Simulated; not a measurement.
# TiB: what a guessed cell relaxes into

The task: take a trial cell of TiB to zero force and stress.

Program: an electronic-structure code. Level of theory: DFT PBE, scalar-relativistic, plane waves, PAW. These are calculated values, not measurements.

1 further run of the same task is left out (it didn't finish).

## Step 1: The system as given

It takes space group P4/mmm (No. 123, tetragonal). The conventional cell has a = 2.561 Å, b = 2.561 Å, c = 3.664 Å, α = 90.00°, β = 90.00°, γ = 90.00°. Ti (site symmetry 4/mmm) is surrounded by 4 Ti at 2.56 Å and 8 B at 2.58 Å. B (site symmetry 4/mmm) has 4 B at 2.56 Å and 8 Ti at 2.58 Å as nearest neighbours.

Coordinates:

```xyz
2
Lattice="2.5613 0.0000 0.0000 0.0000 2.5613 0.0000 0.0000 0.0000 3.6642" Properties=species:S:1:pos:R:3 pbc="T T T"
Ti    0.0000    0.0000    0.0000
B     1.2806    1.2806    1.8321
```

A structure generator made this guess: species swapped into a database cell of TiAl (P4/mmm, No. 123), with B on the Al sites. The dimensions are guesses.

## Step 2: A first look at the guess

input.yaml

```yaml
crystal:
  lattice:
    - [2.56126335, 0.0, 0.0]
    - [0.0, 2.56126335, 0.0]
    - [0.0, 0.0, 3.66419632]
  atoms:
    - { symbol: Ti, position: [0.0, 0.0, 0.0] }
    - { symbol: B, position: [0.5, 0.5, 0.5] }
basis:
  ecutwfc: 420
kpoints:
  mp_grid: { grid: [6, 6, 6] }
hamiltonian:
  xc: pbe
scf:
  occupations: { method: gaussian, width: 0.1 }
  lower_state_search: "off"
output:
  forces: true
  stress: true
  eigenvalues: true
```

Launch:

```bash
$ dft run input.yaml --threads 1 --pin off --max-ram 2048MiB --backend cpu --events-out ev --progress --plain --runs-dir out
```

Standard output (excerpt; [...] marks lines left out):

```text
Warning: RAYON_NUM_THREADS=1 ignored (pool sized by the plan → 1); use --threads N
[...]
Pseudopotentials: kind: paw
Pseudopotential: Ti, paw, valence charge 12, recommended cutoff 420 eV (normal), Ti.paw
Pseudopotential: B, paw, valence charge 3, recommended cutoff 420 eV (normal), B.paw
Functional definition: PBE
[...]
Crystal: 2 atoms, lattice volume = 24.037 Å³
Basis set: ecut = 420 eV, 481 PW (Γ), exchange–correlation on 36×36×50 points (8 copies of the dense FFT grid, shifted against one another)
Bands: 12, of which v1, the nominal top of the filled ones, is band 8 counted from 1 (7 counted from 0)
Symmetry: 16 space group operations
Space group: P4/mmm (ITA 123), of the structure as read, at distance tolerance 2.9e-5 Å
k-points: 40 of 216
[...]
SCF iter   1: F=—  HF=-2655.529138 eV  |F-HF|=—  |Δ(HF+E_count)|=         —  Δρ=8.00e-3  dr2=1.19e-2  ethr=1.77e-3  ⟨swp⟩=4.3  Hψ=2323  notcnv=0
[...]
SCF iter   6: F=-2655.527463 eV  HF=-2655.527463 eV  |F-HF|=5.28e-11  |Δ(HF+E_count)|=  3.03e-10  Δρ=1.01e-6  dr2=8.02e-11  ethr=1.00e-10  ⟨swp⟩=2.5  Hψ=1539  notcnv=0
[...]
SCF converged after 6 iterations
Free energy (F): -2655.527463 eV
[...]
E sigma→0 (E₀):  -2655.524730 eV
Entropy (-TS):   -0.005467 eV (-2.734 meV/atom)
Fermi energy:    12.678391 eV
[...]
--- Forces (eV/Å), atoms counted from 1 ---
  atom   1  Ti    -0.00000000    -0.00000000     0.00000000
  atom   2  B      0.00000000     0.00000000     0.00000000
[...]
--- Stress (GPa, compression-positive) ---
       -9.521507       0.000000       0.000000
        0.000000      -9.521507       0.000000
        0.000000       0.000000     -33.318737
  P = ⅓ Tr σ = -17.4539 GPa (-174.539 kbar)
--- Band table (eV; the first three rows and the last of 40) ---
  k-point 0: bands = ["-44.1331", "-20.4337", "-19.7779", "-19.7779", "2.3288", "10.6199", "11.1715", "11.6025", "15.5045", "15.5045", "16.7168", "18.3210"]
[...]
```

It took 0.57 s on 1 thread of Intel Xeon Platinum 8559C (Emerald Rapids), shared host; peak memory 0.34 GiB.

Read-out: pressure -17.5 GPa, largest force 0.00 eV/Å, gap on this mesh none (metal). A guess like this is first relaxed loosely on the coarse mesh.

## Step 3: Rough relaxation on the coarse mesh

Edit input.yaml of step 2 so:

```diff
@@ -21 +21,6 @@
   eigenvalues: true
+relax:
+  adjacent_minimum: "off"
+  f_tol: 0.04
+  max_steps: 70
+  cell: { stress_tol: 0.4 }
```

Launch:

```bash
$ dft run input.yaml --threads 1 --pin off --max-ram 2048MiB --backend cpu --events-out ev --progress --plain --runs-dir out
```

Standard output:

```text
Warning: RAYON_NUM_THREADS=1 ignored (pool sized by the plan → 1); use --threads N
Engine: dft, x86_64-unknown-linux-gnu
[... 4 set-up lines as earlier in the session ...]
  parameter kappa = 0.804
  parameter beta = 0.06672455060314922
  exchange = pbe_x(kappa = kappa, mu = beta*pi^2/3)
  correlation = pbe_c(beta = beta)
Crystal: 2 atoms, lattice volume = 24.037 Å³
Basis set: ecut = 420 eV, 481 PW (Γ), exchange–correlation on 36×36×50 points (8 copies of the dense FFT grid, shifted against one another)
Bands: 12, of which v1, the nominal top of the filled ones, is band 8 counted from 1 (7 counted from 0)
[... 2 set-up lines as earlier in the session ...]
k-points: 40 of 216
Non-local potential: Ti, projectors of the file, l = 0: 3, l = 1: 2, l = 2: 3, l = 3: 1
Non-local potential: B, projectors of the file, l = 0: 2, l = 1: 2, l = 2: 1
PAW form: soft (Blöchl's): semilocal exchange-correlation on the pseudo side does not see the compensation charge
PAW one-centre angular grid: Ti, 590 points (default); XC on 64 Gauss nodes
PAW one-centre angular grid: B, 110 points (default); XC on 64 Gauss nodes
Initial density: superposition of atomic densities (neutral atoms: chi_scale 0, normalization atom), corrected by the library's trained network
Initial wavefunctions: pseudopotential atomic-orbital guess
Functional: x = pbe(κ = 0.804, μ = 0.2195149727645171), c = pbe(β = 0.06672455060314922)
SCF iter   1: F=—  HF=-2655.529138 eV  |F-HF|=—  |Δ(HF+E_count)|=         —  Δρ=8.00e-3  dr2=1.19e-2  ethr=1.77e-3  ⟨swp⟩=4.3  Hψ=2323  notcnv=0
preconditioner: auto → none  [insulator: Δε(μ)=0.137 eV  Ē_g=6.282 eV  σ=0.100 eV  W_gap=0.64  n_scr=6 (ndim 8)  ℏωp=20.0 eV  f_vac=0.000  D(μ)=1.00/eV (n_scr^D=6)  ε∞_Penn≈11.2]
SCF iter   2: F=—  HF=-2655.527401 eV  |F-HF|=—  |Δ(HF+E_count)|=   1.74e-3  Δρ=3.42e-3  dr2=1.22e-3  ethr=7.95e-5  ⟨swp⟩=1.0  Hψ=800  notcnv=0
SCF iter   3: F=—  HF=-2655.527467 eV  |F-HF|=—  |Δ(HF+E_count)|=   6.63e-5  Δρ=6.60e-4  dr2=2.88e-5  ethr=8.16e-6  ⟨swp⟩=1.6  Hψ=509  notcnv=0
SCF iter   4: F=—  HF=-2655.527463 eV  |F-HF|=—  |Δ(HF+E_count)|=   3.63e-6  Δρ=7.69e-5  dr2=8.45e-7  ethr=1.92e-7  ⟨swp⟩=2.6  Hψ=717  notcnv=0
iter 5 did not close the SCF: its close was put off for the readings that it lacked (scf_convergence_deferred on its scf_iter line)
SCF iter   5: F=-2655.527463 eV  HF=-2655.527463 eV  |F-HF|=5.65e-9  |Δ(HF+E_count)|=   4.90e-8  Δρ=9.55e-6  dr2=1.51e-8  ethr=5.64e-9  ⟨swp⟩=2.6  Hψ=731  notcnv=0
SCF iter   6: F=-2655.527463 eV  HF=-2655.527463 eV  |F-HF|=5.28e-11  |Δ(HF+E_count)|=  3.03e-10  Δρ=1.01e-6  dr2=8.02e-11  ethr=1.00e-10  ⟨swp⟩=2.5  Hψ=1539  notcnv=0
SCF 1 converged in 6 iterations: F = -2655.527463 eV  dr2 = 8.02e-11
relax step   1: F+E_penalty+E_count = -2655.52746341 eV  Δ(F+E_penalty+E_count) = +0.000e0 eV  max|allowed force component| = 4.807e-31 eV/Å  Δτ_max = 0.0000 Å  P = -17.454 GPa  Ω = 24.037 Å³  (6 SCF iters, dr2 threshold 1.00e-7 eV, accepted)
Crystal: 2 atoms, lattice volume = 22.474 Å³
Basis set: ecut = 420 eV, 439 PW (Γ), exchange–correlation on 36×36×50 points (8 copies of the dense FFT grid, shifted against one another)
Initial density: handed on by an earlier stage of this run
Initial wavefunctions: those handed on with the density
iter 1 solved again at ethr=1.73e-4 eV; its pass at ethr=3.10e-3 eV (dr2=2.59e-2 eV) is discarded
SCF iter   1: F=—  HF=-2655.754173 eV  |F-HF|=—  |Δ(HF+E_count)|=         —  Δρ=8.35e-3  dr2=2.61e-2  ethr=1.73e-4  ⟨swp⟩=1.0  Hψ=3289  notcnv=0
preconditioner: auto → none  [metal: Δε(μ)=0.051 eV  Ē_g=6.725 eV  σ=0.100 eV  W_gap=0.27  n_scr=6 (ndim 8)  ℏωp=20.7 eV  f_vac=0.000  D(μ)=1.20/eV (n_scr^D=14)]
SCF iter   2: F=—  HF=-2655.749252 eV  |F-HF|=—  |Δ(HF+E_count)|=   4.92e-3  Δρ=2.85e-3  dr2=2.62e-3  ethr=1.73e-4  ⟨swp⟩=1.4  Hψ=496  notcnv=0
SCF iter   3: F=—  HF=-2655.748735 eV  |F-HF|=—  |Δ(HF+E_count)|=   5.17e-4  Δρ=3.88e-4  dr2=1.40e-5  ethr=1.75e-5  ⟨swp⟩=2.1  Hψ=571  notcnv=0
SCF iter   4: F=—  HF=-2655.748686 eV  |F-HF|=—  |Δ(HF+E_count)|=   4.94e-5  Δρ=9.27e-5  dr2=6.50e-7  ethr=9.31e-8  ⟨swp⟩=2.3  Hψ=640  notcnv=0
iter 5 did not close the SCF: its close was put off for the readings that it lacked (scf_convergence_deferred on its scf_iter line)
SCF iter   5: F=-2655.748686 eV  HF=-2655.748686 eV  |F-HF|=3.11e-10  |Δ(HF+E_count)|=   3.69e-7  Δρ=6.27e-6  dr2=3.74e-9  ethr=4.33e-9  ⟨swp⟩=2.1  Hψ=711  notcnv=0
SCF iter   6: F=-2655.748686 eV  HF=-2655.748686 eV  |F-HF|=0.00e0  |Δ(HF+E_count)|=   1.38e-9  Δρ=8.11e-7  dr2=4.88e-11  ethr=2.49e-11  ⟨swp⟩=2.0  Hψ=1423  notcnv=0
SCF 2 converged in 6 iterations: F = -2655.748686 eV  dr2 = 4.88e-11
relax step   2: F+E_penalty+E_count = -2655.74868605 eV  Δ(F+E_penalty+E_count) = -2.212e-1 eV  max|allowed force component| = 3.747e-30 eV/Å  Δτ_max = 0.0000 Å  P = -9.053 GPa  Ω = 22.474 Å³  energy of the carried Pulay correction = +1.061e-3 eV  (6 SCF iters, dr2 threshold 2.00e-7 eV, accepted)
Crystal: 2 atoms, lattice volume = 21.374 Å³
Basis set: ecut = 420 eV, 407 PW (Γ), exchange–correlation on 36×36×50 points (8 copies of the dense FFT grid, shifted against one another)
iter 1 solved again at ethr=2.39e-4 eV; its pass at ethr=3.10e-3 eV (dr2=3.59e-2 eV) is discarded
SCF iter   1: F=—  HF=-2655.858375 eV  |F-HF|=—  |Δ(HF+E_count)|=         —  Δρ=1.00e-2  dr2=3.62e-2  ethr=2.39e-4  ⟨swp⟩=1.0  Hψ=3302  notcnv=0
preconditioner: auto → none  [insulator: Δε(μ)=0.222 eV  Ē_g=6.970 eV  σ=0.100 eV  W_gap=0.51  n_scr=6 (ndim 8)  ℏωp=21.3 eV  f_vac=0.000  D(μ)=1.43/eV (n_scr^D=14)  ε∞_Penn≈10.3]
SCF iter   2: F=—  HF=-2655.851030 eV  |F-HF|=—  |Δ(HF+E_count)|=   7.34e-3  Δρ=3.04e-3  dr2=2.96e-3  ethr=2.39e-4  ⟨swp⟩=1.8  Hψ=515  notcnv=0
SCF iter   3: F=—  HF=-2655.850455 eV  |F-HF|=—  |Δ(HF+E_count)|=   5.76e-4  Δρ=4.03e-4  dr2=1.96e-5  ethr=1.98e-5  ⟨swp⟩=1.9  Hψ=543  notcnv=0
SCF iter   4: F=—  HF=-2655.850426 eV  |F-HF|=—  |Δ(HF+E_count)|=   2.83e-5  Δρ=1.07e-4  dr2=7.08e-7  ethr=1.31e-7  ⟨swp⟩=2.0  Hψ=574  notcnv=0
iter 5 did not close the SCF: its close was put off for the readings that it lacked (scf_convergence_deferred on its scf_iter line)
SCF iter   5: F=-2655.850427 eV  HF=-2655.850427 eV  |F-HF|=3.89e-10  |Δ(HF+E_count)|=   6.30e-7  Δρ=7.24e-6  dr2=4.63e-9  ethr=4.72e-9  ⟨swp⟩=2.2  Hψ=732  notcnv=0
SCF iter   6: F=-2655.850427 eV  HF=-2655.850427 eV  |F-HF|=2.27e-12  |Δ(HF+E_count)|=   1.35e-9  Δρ=9.15e-7  dr2=7.09e-11  ethr=3.09e-11  ⟨swp⟩=1.2  Hψ=1443  notcnv=0
the search or the solves at the SCF's close seem to have found levels that the self-consistency loop had missed (the run counts 1). By its estimate they hold under 1e-12 electrons; where the run keeps them, the occupations were computed again with them
SCF 3 converged in 6 iterations: F = -2655.850427 eV  dr2 = 7.09e-11
relax step   3: F+E_penalty+E_count = -2655.85042701 eV  Δ(F+E_penalty+E_count) = -1.017e-1 eV  max|allowed force component| = 1.479e-29 eV/Å  Δτ_max = 0.0000 Å  P = -0.782 GPa  Ω = 21.374 Å³  energy of the carried Pulay correction = +1.893e-3 eV  (6 SCF iters, dr2 threshold 2.00e-7 eV, accepted)
Crystal: 2 atoms, lattice volume = 21.213 Å³
iter 1 solved again at ethr=4.79e-5 eV; its pass at ethr=3.10e-3 eV (dr2=7.18e-3 eV) is discarded
SCF iter   1: F=—  HF=-2655.862197 eV  |F-HF|=—  |Δ(HF+E_count)|=         —  Δρ=4.66e-3  dr2=7.18e-3  ethr=4.79e-5  ⟨swp⟩=2.0  Hψ=3374  notcnv=0
preconditioner: auto → none  [metal: Δε(μ)=0.021 eV  Ē_g=6.975 eV  σ=0.100 eV  W_gap=0.12  n_scr=6 (ndim 8)  ℏωp=21.3 eV  f_vac=0.000  D(μ)=1.33/eV (n_scr^D=14)]
SCF iter   2: F=—  HF=-2655.860398 eV  |F-HF|=—  |Δ(HF+E_count)|=   1.80e-3  Δρ=1.32e-3  dr2=4.36e-4  ethr=4.78e-5  ⟨swp⟩=1.8  Hψ=534  notcnv=0
SCF iter   3: F=—  HF=-2655.860316 eV  |F-HF|=—  |Δ(HF+E_count)|=   8.13e-5  Δρ=2.57e-4  dr2=4.81e-6  ethr=2.91e-6  ⟨swp⟩=2.0  Hψ=561  notcnv=0
SCF iter   4: F=—  HF=-2655.860296 eV  |F-HF|=—  |Δ(HF+E_count)|=   2.03e-5  Δρ=4.32e-5  dr2=1.16e-7  ethr=3.21e-8  ⟨swp⟩=1.6  Hψ=543  notcnv=0
iter 5 did not close the SCF: its close was put off for the readings that it lacked (scf_convergence_deferred on its scf_iter line)
SCF iter   5: F=-2655.860296 eV  HF=-2655.860296 eV  |F-HF|=1.61e-10  |Δ(HF+E_count)|=   7.26e-8  Δρ=2.53e-6  dr2=6.73e-10  ethr=7.76e-10  ⟨swp⟩=2.5  Hψ=742  notcnv=0
SCF iter   6: F=-2655.860296 eV  HF=-2655.860296 eV  |F-HF|=3.64e-12  |Δ(HF+E_count)|=  6.00e-11  Δρ=2.90e-7  dr2=6.14e-12  ethr=4.48e-12  ⟨swp⟩=1.2  Hψ=1419  notcnv=0
SCF 4 converged in 6 iterations: F = -2655.860296 eV  dr2 = 6.14e-12
relax step   4: F+E_penalty+E_count = -2655.86029615 eV  Δ(F+E_penalty+E_count) = -9.869e-3 eV  max|allowed force component| = 1.417e-29 eV/Å  Δτ_max = 0.0000 Å  P = +0.611 GPa  Ω = 21.213 Å³  energy of the carried Pulay correction = +2.056e-3 eV  (6 SCF iters, dr2 threshold 2.00e-7 eV, accepted)
Crystal: 2 atoms, lattice volume = 21.286 Å³
iter 1 solved again at ethr=7.98e-7 eV; its pass at ethr=3.10e-3 eV (dr2=1.20e-4 eV) is discarded
SCF iter   1: F=—  HF=-2655.860559 eV  |F-HF|=—  |Δ(HF+E_count)|=         —  Δρ=6.80e-4  dr2=1.30e-4  ethr=7.98e-7  ⟨swp⟩=2.0  Hψ=3161  notcnv=0
preconditioner: auto → none  [metal: Δε(μ)=0.038 eV  Ē_g=6.933 eV  σ=0.100 eV  W_gap=0.21  n_scr=6 (ndim 8)  ℏωp=21.3 eV  f_vac=0.000  D(μ)=1.33/eV (n_scr^D=14)]
SCF iter   2: F=—  HF=-2655.860499 eV  |F-HF|=—  |Δ(HF+E_count)|=   6.03e-5  Δρ=1.90e-4  dr2=5.96e-6  ethr=7.98e-7  ⟨swp⟩=2.2  Hψ=591  notcnv=0
iter 3 did not close the SCF: its close was put off for the readings that it lacked (scf_convergence_deferred on its scf_iter line)
SCF iter   3: F=-2655.860498 eV  HF=-2655.860498 eV  |F-HF|=1.29e-7  |Δ(HF+E_count)|=   7.03e-7  Δρ=4.74e-5  dr2=1.39e-7  ethr=3.98e-8  ⟨swp⟩=2.1  Hψ=615  notcnv=0
iter 4 did not close the SCF: its close was put off for the readings that it lacked (scf_convergence_deferred on its scf_iter line)
SCF iter   4: F=-2655.860498 eV  HF=-2655.860498 eV  |F-HF|=1.02e-9  |Δ(HF+E_count)|=   1.42e-7  Δρ=5.07e-6  dr2=3.03e-9  ethr=9.26e-10  ⟨swp⟩=2.6  Hψ=642  notcnv=0
iter 5 did not close the SCF: its close was put off for the readings that it lacked (scf_convergence_deferred on its scf_iter line)
SCF iter   5: F=-2655.860498 eV  HF=-2655.860498 eV  |F-HF|=4.55e-13  |Δ(HF+E_count)|=  7.46e-11  Δρ=4.53e-7  dr2=1.84e-11  ethr=2.02e-11  ⟨swp⟩=2.5  Hψ=775  notcnv=0
SCF iter   6: F=-2655.860498 eV  HF=-2655.860498 eV  |F-HF|=0.00e0  |Δ(HF+E_count)|=  5.00e-12  Δρ=5.40e-8  dr2=2.41e-13  ethr=1.00e-12  ⟨swp⟩=1.1  Hψ=1122  notcnv=0
SCF 5 converged in 6 iterations: F = -2655.860498 eV  dr2 = 2.41e-13
relax step   5: F+E_penalty+E_count = -2655.86049806 eV  Δ(F+E_penalty+E_count) = -2.019e-4 eV  max|allowed force component| = 1.726e-31 eV/Å  Δτ_max = 0.0000 Å  P = -0.028 GPa  Ω = 21.286 Å³  energy of the carried Pulay correction = +2.017e-3 eV  (6 SCF iters, dr2 threshold 2.00e-7 eV, accepted)
Basis set: ecut = 420 eV, 407 PW (Γ), exchange–correlation on 36×36×48 points (8 copies of the dense FFT grid, shifted against one another)
Initial wavefunctions: pseudopotential atomic-orbital guess (no wavefunctions were taken with the density)
iter 1 solved again at ethr=1.94e-8 eV; its pass at ethr=3.10e-3 eV (dr2=2.90e-6 eV) is discarded
SCF iter   1: F=—  HF=-2655.859472 eV  |F-HF|=—  |Δ(HF+E_count)|=         —  Δρ=2.44e-4  dr2=1.29e-6  ethr=1.94e-8  ⟨swp⟩=2.9  Hψ=3462  notcnv=0
preconditioner: auto → none  [metal: Δε(μ)=0.041 eV  Ē_g=6.932 eV  σ=0.100 eV  W_gap=0.23  n_scr=6 (ndim 8)  ℏωp=21.3 eV  f_vac=0.000  D(μ)=1.33/eV (n_scr^D=14)]
SCF iter   2: F=—  HF=-2655.859449 eV  |F-HF|=—  |Δ(HF+E_count)|=   2.27e-5  Δρ=1.20e-4  dr2=2.90e-7  ethr=8.61e-9  ⟨swp⟩=2.0  Hψ=746  notcnv=0
SCF iter   3: F=—  HF=-2655.859451 eV  |F-HF|=—  |Δ(HF+E_count)|=   1.83e-6  Δρ=9.66e-6  dr2=2.99e-9  ethr=1.94e-9  ⟨swp⟩=2.1  Hψ=719  notcnv=0
iter 4 did not close the SCF: its close was put off for the readings that it lacked (scf_convergence_deferred on its scf_iter line)
SCF iter   4: F=-2655.859451 eV  HF=-2655.859451 eV  |F-HF|=8.82e-11  |Δ(HF+E_count)|=   1.21e-8  Δρ=1.10e-6  dr2=6.64e-11  ethr=1.99e-11  ⟨swp⟩=2.4  Hψ=767  notcnv=0
iter 5 did not close the SCF: its close was put off for the readings that it lacked (scf_convergence_deferred on its scf_iter line)
SCF iter   5: F=-2655.859451 eV  HF=-2655.859451 eV  |F-HF|=9.09e-13  |Δ(HF+E_count)|=  9.46e-11  Δρ=5.06e-8  dr2=3.97e-13  ethr=1.00e-12  ⟨swp⟩=1.2  Hψ=537  notcnv=0
SCF iter   6: F=-2655.859451 eV  HF=-2655.859451 eV  |F-HF|=4.55e-13  |Δ(HF+E_count)|=  4.55e-13  Δρ=6.95e-9  dr2=8.53e-15  ethr=1.00e-12  ⟨swp⟩=1.1  Hψ=1122  notcnv=0
SCF 6 converged in 6 iterations: F = -2655.859451 eV  dr2 = 8.53e-15
relax step   6: F+E_penalty+E_count = -2655.85945113 eV  Δ(F+E_penalty+E_count) = +1.047e-3 eV  max|allowed force component| = 1.233e-31 eV/Å  Δτ_max = 0.0000 Å  P = -0.069 GPa  Ω = 21.286 Å³  stress off target by 1.56e-1 GPa  SCF on the basis re-selected at this cell (its energy is not comparable with the rows above)  (6 SCF iters)
basis re-selected at this cell: Δ(F+E_penalty+E_count) = +1.047e-3 eV, ΔP = -0.041 GPa vs the last step (what re-selecting the basis moved, of the pressure what is left beyond the Pulay correction that the steps carried, after the strain that the cell walked since its last selection, with what the two solves' SCF thresholds leave and, on support functions, any second-order correction that the steps lacked; it is no measure of the basis error at this ecutwfc). The dense FFT grid was sized anew with the basis: this SCF ran on 18×18×24 points, the steps before it on 18×18×25, so part of this shift can come from that change (see relax.cell in the input reference). This SCF's stress stands 1.56e-1 GPa from its target on what of the cell is left free (relax.cell.stress_tol is 4.00e-1 GPa) and its largest allowed force component is 1.23e-31 eV/Å (relax.f_tol is 4.00e-2 eV/Å): within both
SCF converged after 6 iterations
Free energy (F): -2655.859451 eV
Harris-Foulkes:  -2655.859451 eV  (|F-HF|=4.55e-13)
Internal energy: -2655.852796 eV  (E = F + TS)
E sigma→0 (E₀):  -2655.856124 eV
Entropy (-TS):   -0.006655 eV (-3.327 meV/atom)
Fermi energy:    14.576697 eV
--- Per-component energies (eV) ---
  E_band       = -117.445613
  E_kinetic    = 321.546121
  E_local      = -823.638491  (includes V_loc(G=0)·N_el)
  E_nonlocal   = 19.742830
  E_hartree    = 350.229180
  E_xc         = -130.311695
  E_vxc        = -161.157512  (∫ρ·V_xc dr)
  E_paw        = -1126.662534  (= ΣΔE_a)
  E_vpaw       = -174.397044  (= ΣTr[D̂ρ^β])
  E_aug_tail   = 0.000124  (compensation charges beyond the density's cutoff)
  E_ewald      = -1266.758330
  E_smearing   = -0.006655  (= −TS)
  E_closure    = -0.000000  (closes the sum)
  Σ components = -2655.859451   (vs F -2655.859451, Δ=0.00e0)
--- Forces (eV/Å), atoms counted from 1 ---
  atom   1  Ti    -0.00000000     0.00000000     0.00000000
  atom   2  B     -0.00000000    -0.00000000     0.00000000
  max |Σ_I F_I| component: 2.47e-31 eV/Å
--- Stress (GPa, compression-positive) ---
       -0.156142       0.000000       0.000000
        0.000000      -0.156142       0.000000
        0.000000       0.000000       0.104668
  P = ⅓ Tr σ = -0.0692 GPa (-0.692 kbar)
--- Band table (eV; the first three rows and the last of 40) ---
  k-point 0: bands = ["-42.0058", "-18.2336", "-17.7039", "-17.7039", "3.7235", "12.6875", "12.9886", "14.8792", "17.6228", "17.6228", "18.6732", "19.6935"]
  k-point 1: bands = ["-42.0022", "-18.2818", "-17.7010", "-17.7010", "4.1266", "11.6489", "13.0626", "15.4449", "16.8806", "16.8806", "18.6842", "20.7258"]
  k-point 2: bands = ["-41.9950", "-18.3771", "-17.6950", "-17.6950", "5.1917", "9.7848", "13.2169", "16.0373", "16.0373", "16.2616", "18.7065", "22.2605"]
  k-point 39: bands = ["-41.6643", "-18.6009", "-18.6009", "-18.0916", "9.9497", "10.2514", "10.2514", "13.4691", "18.3132", "19.9893", "21.1078", "21.1078"]
--- Relaxed structure (5 steps of the walk, 5 accepted, 1 SCFs on fresh bases) ---
  F+E_penalty+E_count = -2655.85945113 eV   max|allowed force component| = 1.233e-31 eV/Å   (the final SCF, on the basis selected at the relaxed cell)
  cell:  # Å, volume = 21.2864 Å³
    - [2.5682039223109006, -8.546120070951028e-35, 0.0]
    - [-8.546120070951028e-35, 2.5682039223109006, 0.0]
    - [0.0, 0.0, 3.227327591233033]
  atoms:
    - { symbol: Ti, position: [-4.9933867741271075e-36, -3.217223493417518e-86, 0.0] }
    - { symbol: B, position: [0.5, 0.5, 0.5] }
```

Wall time 3.4 s (1 thread of Intel Xeon Platinum 8559C (Emerald Rapids), shared host); peak memory 0.36 GiB.

Relaxation path:

```
step  energy from step 1 (eV/cell)  largest force component (eV/Å)  pressure (GPa)  volume (Å³)
   1                        0.0000                          0.0000          -17.45        24.04
   2                       -0.2212                          0.0000           -9.05        22.47
   3                       -0.3230                          0.0000           -0.78        21.37
   4                       -0.3328                          0.0000            0.61        21.21
   5                       -0.3330                          0.0000           -0.03        21.29
   6                       -0.3320                          0.0000           -0.07        21.29
```

Step 1 is the start. Step 6 repeats the geometry before it on a plane-wave basis chosen anew for that cell, so its energy need not be comparable with the rows above.

|  | before | after | change |
| --- | --- | --- | --- |
| a (Å) | 2.561 | 2.568 | +0.3 % |
| b (Å) | 2.561 | 2.568 | +0.3 % |
| c (Å) | 3.664 | 3.227 | -11.9 % |
| volume (Å³/atom) | 12.02 | 10.64 | -11.4 % |
| shortest distance (Å) | 2.561 | 2.429 | -5.2 % |
| space group (0.01 Å) | P4/mmm | P4/mmm | same |

The run keeps the 16 symmetry operations of the start, so it could not have lowered the symmetry.

(Continued in part 2 of 2.)
